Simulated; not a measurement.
AlGa3O6 on the sites of β-Ga2O3 (relaxed group Cm) at its r2SCAN geometry, run in a plane-wave code at 2 levels of theory. (Calculated; non-magnetic; the phase may be known or hypothetical.)

The PBE+SOC input:
```yaml
crystal:
  lattice:
    - [6.0900592513, -1.5060647054, 0.0090782748]
    - [6.0900592513, 1.5060647054, 0.0090782748]
    - [-1.3644810492, 0.0, 5.5928454918]
  atoms:
    - { symbol: Ga, position: [0.6574087139, 0.6574087139, 0.315006799] }
    - { symbol: Ga, position: [0.3419753092, 0.3419753092, 0.6864940407] }
    - { symbol: Ga, position: [0.0902970626, 0.0902970626, 0.7951957433] }
    - { symbol: Al, position: [0.9103371783, 0.9103371783, 0.2064665033] }
    - { symbol: O, position: [0.4905426579, 0.4905426579, 0.2522980686] }
    - { symbol: O, position: [0.5038553548, 0.5038553548, 0.740971191] }
    - { symbol: O, position: [0.1739184496, 0.1739184496, 0.5637022194] }
    - { symbol: O, position: [0.8287267214, 0.8287267214, 0.4303643689] }
    - { symbol: O, position: [0.8396420761, 0.8396420761, 0.899833271] }
    - { symbol: O, position: [0.1632964762, 0.1632964762, 0.1096677949] }
kpoints:
  mp_grid: { grid: [8, 8, 6] }
  band_path:
    path:
      - [0.0, 0.0, 0.0]
      - [-0.2661874309, 0.2661874309, 0.0]
      - [-0.7338125691, -0.2661874309, 0.0]
      - [-0.5, -0.5, 0.0]
      - [-0.5, -0.5, 0.5]
      - [-0.741880461, -0.258119539, 0.5]
      - [-0.258119539, 0.258119539, 0.5]
      - [0.0, 0.0, 0.5]
      - [-0.5, 0.0, 0.5]
      - [0.447917, -0.458333, -0.5]
    npoints: 1
hamiltonian:
  xc: pbe
scf:
  occupations: { method: fixed }
  n_extra_bands: 12
magnetization:
  noncollinear: true
  spin_orbit: true
output:
  forces: true
  stress: true
  eigenvalues: true
  write_density: true
  write_potential: true
  elf: true
  volumetric_format: npy
```

Main results, then, where recorded, the levels near the gap in eV from the Fermi energy (columns number the bands from 0), one row a point of the path (Γ, C, C₂, Y₂, M₂, D, D₂, A, L₂, (0.448, -0.458, -1/2)):
```
Crystal: 10 atoms, lattice volume = 102.633 Å³
Symmetry: 2 space group operations + 2 with time reversal
Magnetic group: BNS 8.33 (UNI 40)
```
```
Basis set: ecut = 420 eV, 2001 PW (Γ), FFT grids on a1−a2, a2, a3
k-points: 114 of 384 (time reversal used)
SCF converged after 11 iterations
Free energy (F): -15297.472057 eV
Fermi energy:    7.755653 eV
--- Forces (eV/Å), atoms counted from 1 ---
  atom   1  Ga    -0.05602      0.00000      0.00770
  atom   2  Ga      0.00231      0.00000    -0.00229
  atom   3  Ga      0.01631      0.00000      0.00695
  atom   4  Al      0.01883      0.00000      0.00009
  atom   5  O     -0.04670      0.00000      0.01985
  atom   6  O     -0.07829      0.00000    -0.07704
  atom   7  O       0.01272      0.00000    -0.04388
  atom   8  O       0.06392      0.00000    -0.03605
  atom   9  O     -0.16178      0.00000      0.09024
  atom  10  O       0.22870      0.00000      0.03443
--- Stress (GPa, compression-positive) ---
        7.531333       0.000000       0.208280
        0.000000       8.483024       0.000000
        0.208271       0.000000       7.633758
  P = ⅓ Tr σ = 7.8827 GPa (78.827 kbar)
```

PBE+SOC gives an indirect gap of 2.88 eV, from k = (0.448, -0.458, -1/2) to Γ; the least direct gap is 2.98 eV at Γ.

Task: In the first input these blocks are replaced (the band path and keys that only write files left aside):
```yaml
kpoints:
  mp_grid: { grid: [6, 6, 4] }
hamiltonian:
  xc: hse06
scf:
  occupations: { method: fixed }
  n_extra_bands: 6
```
(magnetization left out)
What comes out?

Result:
```
Basis set: ecut = 420 eV, 2001 PW (Γ), FFT grids on a1−a2, a2, a3
k-points: 47 of 144 (time reversal used)
Exchange kernel: α = 0.2500, screened, ω = 0.2079 Å⁻¹, Wigner–Seitz truncation, v(0) = 1045.3646 eV·Å³, q-mesh 6×6×4
hybrid outer 1: dexx = +4.209e-2 eV, tail = 1.55e-4 eV
hybrid outer 2: dexx = +2.538e-6 eV, tail = 5.36e-8 eV, Δε = 2.76e-3 eV, ΔF = 8.95e-3 eV/Å
hybrid outer 3: dexx = +1.637e-9 eV, tail = 9.28e-10 eV, Δε = 7.13e-5 eV, ΔF = 1.02e-4 eV/Å
hybrid SCF converged: 3 outer / 15 inner (+2 warm-up)
Free energy (F): -15298.638366 eV
Fermi energy:    6.439943 eV
--- Forces (eV/Å), atoms counted from 1 ---
  atom   1  Ga      0.02821      0.00000    -0.02788
  atom   2  Ga      0.00945      0.00000      0.01622
  atom   3  Ga    -0.03676      0.00000      0.00013
  atom   4  Al    -0.00962      0.00000    -0.00804
  atom   5  O     -0.03955      0.00000    -0.01392
  atom   6  O       0.05165      0.00000      0.01798
  atom   7  O       0.00911      0.00000      0.01206
  atom   8  O       0.00045      0.00000    -0.00767
  atom   9  O       0.04560      0.00000      0.00500
  atom  10  O     -0.05856      0.00000      0.00613
--- Stress (GPa, compression-positive) ---
        0.146759       0.000000       0.031164
        0.000000       0.057269       0.000000
        0.031154       0.000000      -0.073724
  P = ⅓ Tr σ = 0.0434 GPa (0.434 kbar)
```
```tsv
band_35	band_36	band_37	band_38	band_39	band_40	band_41
-0.492	-0.435	-0.275	-0.093	4.713	8.303	8.779
-0.804	-0.745	-0.577	-0.227	7.733	8.847	9.071
-0.804	-0.745	-0.577	-0.227	7.733	8.847	9.071
-0.677	-0.491	-0.349	-0.229	6.488	7.359	7.994
-0.671	-0.507	-0.482	0.000	7.352	7.818	8.676
-1.149	-0.960	-0.916	-0.690	9.008	9.194	9.988
-1.149	-0.960	-0.916	-0.690	9.008	9.194	9.988
-0.600	-0.580	-0.391	-0.328	6.913	7.450	9.275
-1.104	-1.050	-0.845	-0.690	8.976	9.146	10.140
-0.685	-0.567	-0.460	0.014	7.614	8.048	8.914
```
With HSE06 the valence top lies at k = (0.448, -0.458, -1/2) and the conduction bottom at Γ, 4.70 eV higher; the smallest vertical gap, at Γ, is 4.81 eV. The mean stress, 0.0 GPa, is small, and the program warns that its thresholds are loose for a hybrid's stress.

The hybrids run on coarser meshes, which limits their stresses and small splittings of levels.

Totals of different functionals, or with and without spin-orbit coupling, can't be compared.

Only the levels marked +SOC include spin-orbit coupling.

The meshes of the hybrids are coarse, so their gaps aren't converged to the digits shown.

Timing: 5 timed runs behind this (inputs of 10 atoms) needed 28 s to 3.8 min of wall time each (median 2.3 min), on 2 threads of AMD EPYC 7R13 (Zen 3), plus one NVIDIA H100 GPU for 2 of the runs. Among them: PBE band structure, 28 s on 2 threads; PBE relaxation, 2 min on 2 threads; r2SCAN relaxation, 3.2 min on 2 threads; HSE06 single point, 3.8 min on one NVIDIA H100 GPU, with 2 threads. The times give a sense of scale, and aren't a controlled comparison. The hosts were shared, so the times are rough. The program was a development build.
